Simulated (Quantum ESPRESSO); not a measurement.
**NaCl (Fm-3m): modes at Γ and the response to a field**

Which modes does NaCl (Fm-3m) have at the zone centre?

Calculated with Quantum ESPRESSO 7.5; DFT LDA, scalar-relativistic, plane waves, PseudoDojo norm-conserving pseudopotentials.

The database entry behind the starting cell differs from later determinations by our own check (an axis about 0.4 % short against later determinations), so it need not match the best structure at ambient conditions.

**1. Starting point**

Symmetry: Fm-3m, No. 225, cubic system. The conventional cell has a = 5.620 Å, b = 5.620 Å, c = 5.620 Å, α = 90.00°, β = 90.00°, γ = 90.00°. Nearest to Na lie 6 Cl at 2.81 Å. Nearest to Cl lie 6 Na at 2.81 Å. Farther neighbours and most contacts between anions are not listed.

**2. A probe with smearing**

A cheap run with smearing and empty bands tells whether the crystal has a gap, which decides between fixed occupations and smearing later on.

The input, probe.in:

```
&control
   calculation = 'scf'
   prefix = 'x'
   outdir = './tmp'
   pseudo_dir = './pseudo'
   tprnfor = .true.
   tstress = .true.
   verbosity = 'high'
/
&system
   ibrav = 0
   nat = 2
   ntyp = 2
   ecutwfc = 97.0
   occupations = 'smearing'
   smearing = 'gaussian'
   degauss = 0.01
/
&electrons
   conv_thr = 1.0d-07
   mixing_beta = 0.7
   electron_maxstep = 100
/
ATOMIC_SPECIES
 Na     22.9898  Na.upf
 Cl     35.4500  Cl.upf
CELL_PARAMETERS angstrom
    -2.810000000    0.000000000    2.810000000
     0.000000000    2.810000000    2.810000000
    -2.810000000    2.810000000    0.000000000
ATOMIC_POSITIONS crystal
 Na     0.000000000   0.000000000   0.000000000
 Cl     0.500000000   0.500000000   0.500000000
K_POINTS automatic
 6 6 6 0 0 0
```

Launch:

```sh
OMP_NUM_THREADS=1 mpirun -n 4 pw.x -nk 4 -in probe.in > probe.out
```

Log:

```text
[banners, grids, parts of the stress and lines that vanish by symmetry left out]
Program PWSCF v.7.5
     Message from routine setup:
     using ibrav=0 with symmetry is DISCOURAGED, use correct ibrav instead
[...]
kinetic-energy cutoff     =      97.0000  Ry
     charge density cutoff     =     388.0000  Ry
     scf convergence threshold =      1.0E-07
[...]
Exchange-correlation= SLA  PW   NOGX NOGC
                           (   1   4   0   0   0   0   0)
[...]
48 Sym. Ops., with inversion, found
[...]
(     0          1          0      )
                  (     0          0          1      )
[...]
(  0.0000000  1.0000000  0.0000000 )
                  ( -0.0000000 -0.0000000  1.0000000 )
[...]
(     1          0         -1      )
                  (     0          0         -1      )
[...]
( -0.0000000 -1.0000000 -0.0000000 )
[...]
(     0          1         -1      )
                  (     0          1          0      )
[...]
( -1.0000000  0.0000000  0.0000000 )
                  (  0.0000000  1.0000000 -0.0000000 )
[...]
number of k points=    16  Gaussian smearing, width (Ry)=  0.0100
[...]
End of self-consistent calculation
[...]
the Fermi energy is     4.4186 ev
!    total energy              =    -124.29552957 Ry
[...]
convergence has been achieved in   6 iterations
[...]
atom    1 type  1   force =    -0.00000000   -0.00000000    0.00000000
     atom    2 type  2   force =    -0.00000000   -0.00000000    0.00000000
[...]
Total force =     0.000000     Total SCF correction =     0.000000
[...]
total   stress  (Ry/bohr**3)                   (kbar)     P=      -21.81
[...]
XML data file, charge density, pseudopotentials, collected wavefunctions

   JOB DONE.
```

The job ended after 3.2 s (4 MPI ranks of Arm Neoverse V2, shared host).

Read from the output:

```
volume per atom   : 22.19 Å³
pressure          : -2.181 GPa
gap on the k-mesh : 4.733 eV
```

A gap of 4.7 eV opens on this mesh, so the crystal is taken as an insulator; the start stands at -2.2 GPa.

**3. Relaxing the cell and atoms**

The relaxation runs at a cutoff a fifth above that of the response, since stress converges more slowly with the basis than frequencies do. Forces and stress are brought to rest with tight thresholds.

The input, relax.in:

```
&control
   calculation = 'vc-relax'
   prefix = 'x'
   outdir = './tmp'
   pseudo_dir = './pseudo'
   tprnfor = .true.
   tstress = .true.
   forc_conv_thr = 2.0d-05
   etot_conv_thr = 1.0d-07
   nstep = 40
/
&system
   ibrav = 0
   nat = 2
   ntyp = 2
   ecutwfc = 116
   occupations = 'fixed'
   nbnd = 10
/
&electrons
   conv_thr = 1.0d-11
   mixing_beta = 0.7
   electron_maxstep = 100
/
&ions
/
&cell
   press_conv_thr = 0.2
/
ATOMIC_SPECIES
 Na     22.9898  Na.upf
 Cl     35.4500  Cl.upf
CELL_PARAMETERS angstrom
    -2.810000000    0.000000000    2.810000000
     0.000000000    2.810000000    2.810000000
    -2.810000000    2.810000000    0.000000000
ATOMIC_POSITIONS crystal
 Na     0.000000000   0.000000000   0.000000000
 Cl     0.500000000   0.500000000   0.500000000
K_POINTS automatic
 8 8 8 0 0 0
```

Launch:

```sh
OMP_NUM_THREADS=1 mpirun -n 4 pw.x -nk 4 -in relax.in > relax.out
```

Log:

```text
[banners, grids, parts of the stress and lines that vanish by symmetry left out]
[banner, memory and clock lines left out]
Program PWSCF v.7.5

[...]
kinetic-energy cutoff     =     116.0000  Ry
     charge density cutoff     =     464.0000  Ry
     scf convergence threshold =      1.0E-11
[...]
energy convergence thresh.=      1.0E-07
     force convergence thresh. =      2.0E-05
     press convergence thresh. =      2.0E-01
     Exchange-correlation= SLA  PW   NOGX NOGC
                           (   1   4   0   0   0   0   0)
[...]
48 Sym. Ops., with inversion, found
[...]
number of k points=    29
[...]
End of self-consistent calculation
[...]
highest occupied, lowest unoccupied level (ev):     0.8999    5.6336
!    total energy              =    -124.29554535 Ry
[...]
convergence has been achieved in   8 iterations
[...]
atom    1 type  1   force =     0.00000000    0.00000000    0.00000000
     atom    2 type  2   force =     0.00000000   -0.00000000    0.00000000
     Total force =     0.000000     Total SCF correction =     0.000000
[...]
total   stress  (Ry/bohr**3)                   (kbar)     P=      -21.95
[...]
number of bfgs steps    =   0
[...]
CELL_PARAMETERS (angstrom)
[...]
ATOMIC_POSITIONS (crystal)
Na              -0.0000000000        0.0000000000       -0.0000000000
Cl               0.5000000000        0.5000000000        0.5000000000
[...]
New effective cutoffs (rho, wfc):  466.90  116.86
[...]
End of self-consistent calculation
[...]
highest occupied, lowest unoccupied level (ev):     0.9868    5.7634
!    total energy              =    -124.29601617 Ry
[...]
convergence has been achieved in   6 iterations
[...]
atom    1 type  1   force =     0.00000000    0.00000000   -0.00000000
     atom    2 type  2   force =    -0.00000000   -0.00000000   -0.00000000
     Total force =     0.000000     Total SCF correction =     0.000000
[...]
total   stress  (Ry/bohr**3)                   (kbar)     P=      -19.51
[...]
number of bfgs steps    =   1
[...]
WARNING: bfgs curvature condition failed, Theta= 0.907
[...]
CELL_PARAMETERS (angstrom)
[...]
ATOMIC_POSITIONS (crystal)
Na              -0.0000000000        0.0000000000        0.0000000000
Cl               0.5000000000        0.5000000000        0.5000000000
[...]
New effective cutoffs (rho, wfc):  472.19  118.18
[...]
End of self-consistent calculation
[...]
highest occupied, lowest unoccupied level (ev):     1.1201    5.9628
!    total energy              =    -124.29660874 Ry
[...]
convergence has been achieved in   7 iterations
[...]
atom    1 type  1   force =     0.00000000    0.00000000    0.00000000
     atom    2 type  2   force =     0.00000000    0.00000000   -0.00000000
     Total force =     0.000000     Total SCF correction =     0.000000
[...]
total   stress  (Ry/bohr**3)                   (kbar)     P=      -15.56
[...]
number of bfgs steps    =   2
[...]
CELL_PARAMETERS (angstrom)
[...]
ATOMIC_POSITIONS (crystal)
[...]
New effective cutoffs (rho, wfc):  480.29  120.21
[...]
End of self-consistent calculation
[...]
Total force =     0.000000     Total SCF correction =     0.000000
[...]
total   stress  (Ry/bohr**3)                   (kbar)     P=       -8.91
[...]
number of bfgs steps    =   3
[...]
CELL_PARAMETERS (angstrom)
[...]
ATOMIC_POSITIONS (crystal)
[...]
New effective cutoffs (rho, wfc):  491.03  122.90
[...]
End of self-consistent calculation
[...]
highest occupied, lowest unoccupied level (ev):     1.6073    6.6937
!    total energy              =    -124.29747933 Ry
[...]
convergence has been achieved in   7 iterations
[...]
atom    1 type  1   force =     0.00000000    0.00000000    0.00000000
     atom    2 type  2   force =    -0.00000000   -0.00000000   -0.00000000
     Total force =     0.000000     Total SCF correction =     0.000000
[...]
total   stress  (Ry/bohr**3)                   (kbar)     P=        1.09
[...]
number of bfgs steps    =   4
[...]
CELL_PARAMETERS (angstrom)
[...]
ATOMIC_POSITIONS (crystal)
[...]
New effective cutoffs (rho, wfc):  489.87  122.61
[...]
End of self-consistent calculation
[...]
highest occupied, lowest unoccupied level (ev):     1.5767    6.6477
!    total energy              =    -124.29748273 Ry
[...]
convergence has been achieved in   7 iterations
[...]
atom    1 type  1   force =     0.00000000    0.00000000    0.00000000
     atom    2 type  2   force =    -0.00000000   -0.00000000   -0.00000000
     Total force =     0.000000     Total SCF correction =     0.000000
[...]
total   stress  (Ry/bohr**3)                   (kbar)     P=       -0.06
[...]
number of bfgs steps    =   5
[...]
CELL_PARAMETERS (angstrom)
[...]
ATOMIC_POSITIONS (crystal)
[...]
New effective cutoffs (rho, wfc):  489.93  122.62
[...]
End of self-consistent calculation
[...]
highest occupied, lowest unoccupied level (ev):     1.5783    6.6501
!    total energy              =    -124.29748274 Ry
[...]
convergence has been achieved in   4 iterations
[...]
atom    1 type  1   force =     0.00000000    0.00000000   -0.00000000
     atom    2 type  2   force =    -0.00000000   -0.00000000    0.00000000
     Total force =     0.000000     Total SCF correction =     0.000000
[...]
total   stress  (Ry/bohr**3)                   (kbar)     P=        0.00
[...]
bfgs converged in   7 scf cycles and   6 bfgs steps
[...]
End of BFGS Geometry Optimization
     Final enthalpy           =    -124.2974827401 Ry
     File ./tmp/x.bfgs deleted, as requested
[...]
CELL_PARAMETERS (angstrom)
[...]
ATOMIC_POSITIONS (crystal)
Na               0.0000000000        0.0000000000       -0.0000000000
Cl               0.5000000000        0.5000000000        0.5000000000
[...]
Final scf calculation at the relaxed structure.
[...]
kinetic-energy cutoff     =     116.0000  Ry
     charge density cutoff     =     464.0000  Ry
     scf convergence threshold =      1.0E-13
[...]
press convergence thresh. =      2.0E-01
     Exchange-correlation= SLA  PW   NOGX NOGC
                           (   1   4   0   0   0   0   0)
[...]
48 Sym. Ops., with inversion, found
[...]
number of k points=    29
[...]
c_bands:  1 eigenvalues not converged
     c_bands:  1 eigenvalues not converged
[...]
End of self-consistent calculation
[...]
highest occupied, lowest unoccupied level (ev):     1.5783    6.6501
!    total energy              =    -124.29747536 Ry
[...]
convergence has been achieved in  11 iterations
[...]
atom    1 type  1   force =     0.00000000    0.00000000    0.00000000
     atom    2 type  2   force =     0.00000000    0.00000000    0.00000000
     Total force =     0.000000     Total SCF correction =     0.000000
[...]
total   stress  (Ry/bohr**3)                   (kbar)     P=        0.02
[...]
XML data file, charge density, pseudopotentials, collected wavefunctions
```

Run time: 61 s. Hardware: 4 MPI ranks.

Relaxation path:

```
step  energy less that of the first step (eV)  largest force (eV/Å)  pressure (GPa)  volume (Å³)
   1                                   0.0000                0.0000           -2.19        44.38
   2                                  -0.0064                0.0000           -1.95        43.88
   3                                  -0.0145                0.0000           -1.56        43.15
   4                                  -0.0228                0.0000           -0.89        42.06
   5                                  -0.0263                0.0000            0.11        40.69
   6                                  -0.0264                0.0000           -0.01        40.83
   7                                  -0.0264                0.0000            0.00        40.82
   8                                  -0.0263                0.0000            0.00        40.82
```

```
conventional cell, symmetrised  before  after  change
                         a (Å)   5.620  5.466  -2.7 %
                         b (Å)   5.620  5.466  -2.7 %
                         c (Å)   5.620  5.466  -2.7 %
              volume (Å³/atom)   22.19  20.41  -8.0 %
```

The relaxed structure:

```cif
data_structure
_symmetry_space_group_name_H-M 'P 1'
_symmetry_Int_Tables_number 1
_cell_length_a 3.8649
_cell_length_b 3.8649
_cell_length_c 3.8649
_cell_angle_alpha 60.000
_cell_angle_beta 60.000
_cell_angle_gamma 60.000
_cell_volume 40.82
loop_
_atom_site_label
_atom_site_type_symbol
_atom_site_fract_x
_atom_site_fract_y
_atom_site_fract_z
_atom_site_occupancy
Na1 Na 0.00000 0.00000 0.00000 1
Cl2 Cl 0.50000 0.50000 0.50000 1
```

The last row of the table of steps is pw.x's closing run on a basis chosen anew for the final cell, so its energy can jump.

Numbers from this step:

```yaml
volume_per_atom: 20.41 Å³
pressure: 0.002 GPa
gap_on_the_k_mesh: 5.072 eV
```

The volume changes by -8.0 % from the cell with which this run began.

**4. Self-consistent run for the response**

The response is built on this ground state, so it is converged far tighter than an energy would need. With a gap, occupations are fixed, which also allows the response to an electric field.

The input, scf.in:

```
&control
   calculation = 'scf'
   prefix = 'x'
   outdir = './tmp'
   pseudo_dir = './pseudo'
   tprnfor = .true.
   tstress = .true.
/
&system
   ibrav = 0
   nat = 2
   ntyp = 2
   ecutwfc = 97.0
   occupations = 'fixed'
   nbnd = 10
/
&electrons
   conv_thr = 1.0d-12
   mixing_beta = 0.7
   electron_maxstep = 100
/
ATOMIC_SPECIES
 Na     22.9898  Na.upf
 Cl     35.4500  Cl.upf
CELL_PARAMETERS angstrom
    -2.732929578    0.000000000    2.732929578
     0.000000000    2.732929578    2.732929578
    -2.732929578    2.732929578    0.000000000
ATOMIC_POSITIONS crystal
 Na     0.000000000   0.000000000   0.000000000
 Cl     0.500000000   0.500000000   0.500000000
K_POINTS automatic
 8 8 8 0 0 0
```

Launch:

```sh
OMP_NUM_THREADS=1 mpirun -n 4 pw.x -nk 4 -in scf.in > scf.out
```

Log:

```text
[banners, grids, parts of the stress and lines that vanish by symmetry left out]
[banner, memory and clock lines left out]
Program PWSCF v.7.5

[...]
kinetic-energy cutoff     =      97.0000  Ry
     charge density cutoff     =     388.0000  Ry
     scf convergence threshold =      1.0E-12
[...]
Exchange-correlation= SLA  PW   NOGX NOGC
                           (   1   4   0   0   0   0   0)
[...]
48 Sym. Ops., with inversion, found
[...]
number of k points=    29
[...]
End of self-consistent calculation
[...]
highest occupied, lowest unoccupied level (ev):     1.5783    6.6502
!    total energy              =    -124.29746209 Ry
[...]
convergence has been achieved in  10 iterations
[...]
atom    1 type  1   force =     0.00000000    0.00000000    0.00000000
     atom    2 type  2   force =     0.00000000    0.00000000    0.00000000
     Total force =     0.000000     Total SCF correction =     0.000000
[...]
total   stress  (Ry/bohr**3)                   (kbar)     P=       -0.01
[...]
XML data file, charge density, pseudopotentials, collected wavefunctions
```

The job ended after 6.3 s (4 MPI ranks).

Read from the output:

```yaml
pressure: -0.001 GPa
```

The cell stands at -0.001 GPa, close enough for phonons.

(Part 1 of 4 ends here.)

[Host names and launcher messages were left out of these logs when they were recorded.]

[Logs are printed without paths, hosts, clocks, repeated set-up lines and the standing remarks that a program may print on its own settings, such as how far it seeks lower states.]

[Hosts, paths, dates, database ids (printed as entryN), source tags and the programs' standing remarks are cut or masked in the printed files.]
